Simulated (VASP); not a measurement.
## GaSb (strained wurtzite), PBE single-point calculation: VASP's output and the unnamed code's

POSCAR

```
Ga Sb
 1.0000000000000000
     4.3236387970057795    0.0000000000000000    0.0000000000000000
    -2.1618193985028897    3.7443810349949946    0.0000000000000000
     0.0000000000000000    0.0000000000000000    7.4047577017000004
 Ga  Sb
   2   2
Cartesian
  0.0000000000000001  2.4962540233299961  0.0188591054765063
  2.1618193985028897  1.2481270116649981  3.7212379563265072
  0.0000000000000001  2.4962540233299961  2.7579250326609941
  2.1618193985028897  1.2481270116649981  6.4603038835109938
```

VASP ran with the recommended PBE PAW datasets (36 valence electrons in the cell).

From OUTCAR

```
k-points           NKPTS =     57   k-points in BZ     NKDIM =     57   number of bands    NBANDS=     26

   NELECT =      36.0000    total number of electrons

   dimension x,y,z NGX =    32 NGY =   32 NGZ =   56
   dimension x,y,z NGXF=    64 NGYF=   64 NGZF=  112

  energy-cutoff  :      520.00
  volume of cell :      119.88
      direct lattice vectors                 reciprocal lattice vectors
     4.323638797  0.000000000  0.000000000     0.231286665  0.133533419  0.000000000
    -2.161819399  3.744381035  0.000000000     0.000000000  0.267066837  0.000000000
     0.000000000  0.000000000  7.404757702     0.000000000  0.000000000  0.135048308

 k-points in reciprocal lattice and weights: KPOINTS created by Atomic Simulation Env
   0.00000000  0.00000000  0.00000000       0.002
   0.08333333  0.00000000  0.00000000       0.010
   0.16666667  0.00000000  0.00000000       0.010
   0.25000000  0.00000000  0.00000000       0.010
   0.33333333 -0.00000000  0.00000000       0.010
   0.41666667  0.00000000  0.00000000       0.010
   0.50000000  0.00000000  0.00000000       0.005
   0.08333333  0.08333333  0.00000000       0.010
   ...

 E-fermi :   4.5833

 k-point     1 :       0.0000    0.0000    0.0000
  band No.  band energies     occupation
      1     -10.5636      2.00000
      2     -10.5459      2.00000
      3     -10.5451      2.00000
      4     -10.5451      2.00000
      5     -10.5388      2.00000
      6     -10.5388      2.00000
      7     -10.5050      2.00000
      8     -10.5050      2.00000
      9     -10.5022      2.00000
     10     -10.5022      2.00000
     11      -6.7603      2.00000
     12      -5.4080      2.00000
     13      -1.7537      2.00000
     14       3.4939      2.00000
     15       3.4939      2.00000
     16       3.9734      2.00000
     17       4.3074      2.00000
     18       4.5824      1.02088
     19       4.5824      1.02085
     20       4.9288      0.00000
     21       7.1991      0.00000
     22       7.1991      0.00000
     23       7.2290      0.00000
     24       8.8466      0.00000
     25       8.8466      0.00000
     26      10.1201      0.00000

 k-point     2 :       0.0833    0.0000    0.0000
  band No.  band energies     occupation
      1     -10.5652      2.00000
      2     -10.5470      2.00000
      3     -10.5452      2.00000
      4     -10.5445      2.00000
      5     -10.5379      2.00000
      6     -10.5375      2.00000
      7     -10.5053      2.00000
      8     -10.5049      2.00000
      9     -10.5026      2.00000
     10     -10.5020      2.00000
     11      -6.6976      2.00000
     12      -5.3507      2.00000
     13      -1.7364      2.00000
     14       2.8156      2.00000
     15       3.2457      2.00000
     16       3.3555      2.00000
     17       4.1037      2.00000
     18       4.4700      1.99307
     19       5.1238      0.00000
     20       5.5468      0.00000
     21       7.1100      0.00000
     22       7.3593      0.00000
     23       7.4991      0.00000
     24       8.8206      0.00000
     25       9.1029      0.00000
     26      10.5338      0.00000

 k-point     3 :       0.1667    0.0000    0.0000
  band No.  band energies     occupation
      1     -10.5692      2.00000
      2     -10.5520      2.00000
      3     -10.5432      2.00000
      4     -10.5427      2.00000
      5     -10.5357      2.00000
      6     -10.5346      2.00000
      7     -10.5063      2.00000
      8     -10.5046      2.00000
      9     -10.5036      2.00000
     10     -10.5015      2.00000
     11      -6.5128      2.00000
     12      -5.1849      2.00000
     13      -1.7103      2.00000
     14       1.8335      2.00000
     15       2.1161      2.00000
     16       3.0371      2.00000
     17       3.8619      2.00000
     18       4.1908      2.00000
     19       5.4569      0.00000
     20       6.0294      0.00000
     21       7.4406      0.00000
     22       7.7264      0.00000
     23       7.7557      0.00000
     24       9.2492      0.00000
     25       9.7705      0.00000
     26       9.9823      0.00000

 ...

  Total        0.8755023      0.8755023     -1.5516543      0.0000000      0.0000000      0.0000000
  in kB       11.7011236     11.7011236    -20.7379236      0.0000000      0.0000000      0.0000000
  external PRESSURE =       0.8881079 kB  Pullay stress =       0.0000000 kB

 POSITION                                       TOTAL-FORCE (eV/Angst)
 -----------------------------------------------------------------------------------
      0.00000      2.49625      0.01886         0.000000     -0.000000      0.026714
      2.16182      1.24813      3.72124        -0.000000      0.000000      0.026714
      0.00000      2.49625      2.75793        -0.000000      0.000000     -0.026714
      2.16182      1.24813      6.46030        -0.000000     -0.000000     -0.026714
 -----------------------------------------------------------------------------------
    total drift:                               -0.000000     -0.000000      0.002103

  FREE ENERGIE OF THE ION-ELECTRON SYSTEM (eV)
  ---------------------------------------------------
  free  energy   TOTEN  =       -14.6649428351 eV

  energy  without entropy=      -14.6648369096  energy(sigma->0) =      -14.66488987
```

Datasets and cutoffs are each program's own. VASP's cell holds 36 valence electrons and the unnamed code's 56. The unnamed code's stress includes a Pulay correction; VASP's doesn't.

**Question.** What does the unnamed code give for the same cell and level of theory?

**Answer.** gap between bands v and c -0.01 eV (bands overlap: a metal); least direct gap 0.00 eV; pressure 0.0 GPa; largest force 0.03 eV/Å.

The unnamed code printed

```
SCF 1 converged in 7 iterations: F = -20535.598718 eV  dr2 = 1.03e-8
  greatest PAW one-centre occupation: 0.995 electrons in one spin orbital (limit 2), on the Sb atom at site 3 (counted from 0), in its partial waves of l = 2
NSCF: frozen V_eff on 7 k-points
SCF converged after 7 iterations
Free energy (F): -20535.598718 eV
Harris-Foulkes:  -20535.598718 eV  (|F-HF|=1.40e-8)
Internal energy: -20535.598612 eV  (E = F + TS)
E sigma→0 (E₀):  -20535.598665 eV
Entropy (-TS):   -0.000106 eV (-0.027 meV/atom)
Fermi energy:    7.295784 eV
--- Per-component energies (eV) ---
  E_band       = -549.350876
  E_kinetic    = 644.014181
  E_local      = -7959.262696  (includes V_loc(G=0)·N_el)
  E_nonlocal   = 1574.110685
  E_hartree    = 3656.056969
  E_xc         = -413.652420
  E_vxc        = -306.568831  (∫ρ·V_xc dr)
  E_paw        = -13129.551635  (= ΣΔE_a)
  E_vpaw       = -1813.754474  (= ΣTr[D̂ρ^β])
  E_aug_tail   = -0.000240  (compensation charges beyond the density's cutoff)
  E_ewald      = -4907.313456
  E_smearing   = -0.000106  (= −TS)
  E_closure    = -0.000000  (closes the sum)
  Σ components = -20535.598718   (vs F -20535.598718, Δ=0.00e0)
--- Forces (eV/Å), atoms counted from 1 ---
  atom   1  Ga     0.00000000    -0.00000000     0.02587860
  atom   2  Ga    -0.00000000     0.00000000     0.02587860
  atom   3  Sb     0.00000000    -0.00000000    -0.02588275
  atom   4  Sb     0.00000000     0.00000000    -0.02588275
  max |Σ_I F_I| component: 8.29e-6 eV/Å
--- Stress (GPa, compression-positive) ---
        1.100852       0.000000      -0.000000
       -0.000000       1.100852       0.000000
       -0.000000      -0.000000      -2.143274
  P = ⅓ Tr σ = 0.0195 GPa (0.195 kbar)
--- Band table (eV; the first three rows and the last of 57) ---
  k-point 0: bands = ["-21.5690", "-21.5684", "-21.5649", "-21.5649", "-21.5637", "-21.5637", "-21.5494", "-21.5494", "-21.5483", "-21.5483", "-7.8199", "-7.8020", "-7.8005", "-7.8005", "-7.7933", "-7.7933", "-7.7608", "-7.7608", "-7.7586", "-7.7586", "-4.0483", "-2.6962", "0.9673", "6.2094", "6.2094", "6.6857", "7.0208", "7.2949", "7.2949", "7.6456", "9.9231", "9.9231", "9.9513"]
  k-point 1: bands = ["-21.5689", "-21.5684", "-21.5648", "-21.5648", "-21.5639", "-21.5639", "-21.5493", "-21.5493", "-21.5485", "-21.5485", "-7.8173", "-7.8046", "-7.7996", "-7.7996", "-7.7945", "-7.7945", "-7.7604", "-7.7604", "-7.7588", "-7.7588", "-3.9096", "-2.9932", "1.5722", "4.8459", "6.3313", "6.3313", "7.0796", "7.0796", "7.7889", "8.3258", "10.1638", "10.1638", "10.2128"]
  k-point 2: bands = ["-21.5687", "-21.5687", "-21.5643", "-21.5643", "-21.5643", "-21.5643", "-21.5489", "-21.5489", "-21.5489", "-21.5489", "-7.8109", "-7.8109", "-7.7972", "-7.7972", "-7.7972", "-7.7972", "-7.7595", "-7.7595", "-7.7595", "-7.7595", "-3.5188", "-3.5188", "3.0051", "3.0051", "6.6637", "6.6637", "6.6637", "6.6637", "8.1693", "8.1693", "10.7025", "10.7025", "10.7025"]
  k-point 56: bands = ["-21.5671", "-21.5671", "-21.5636", "-21.5636", "-21.5636", "-21.5636", "-21.5475", "-21.5475", "-21.5475", "-21.5475", "-7.8336", "-7.8336", "-7.7883", "-7.7883", "-7.7852", "-7.7852", "-7.7612", "-7.7612", "-7.7603", "-7.7603", "-1.9126", "-1.9126", "0.7431", "0.7431", "3.8059", "3.8059", "5.4611", "5.4611", "8.4039", "8.4039", "11.0255", "11.0255", "12.7088"]
```

Run time: the PBE single point behind this (4 atoms in its input) took 2.1 min of wall time on one MPI rank of Intel Xeon Platinum 8488C. Command: `mpirun -np 1 vasp_std`. The host was shared with other jobs.
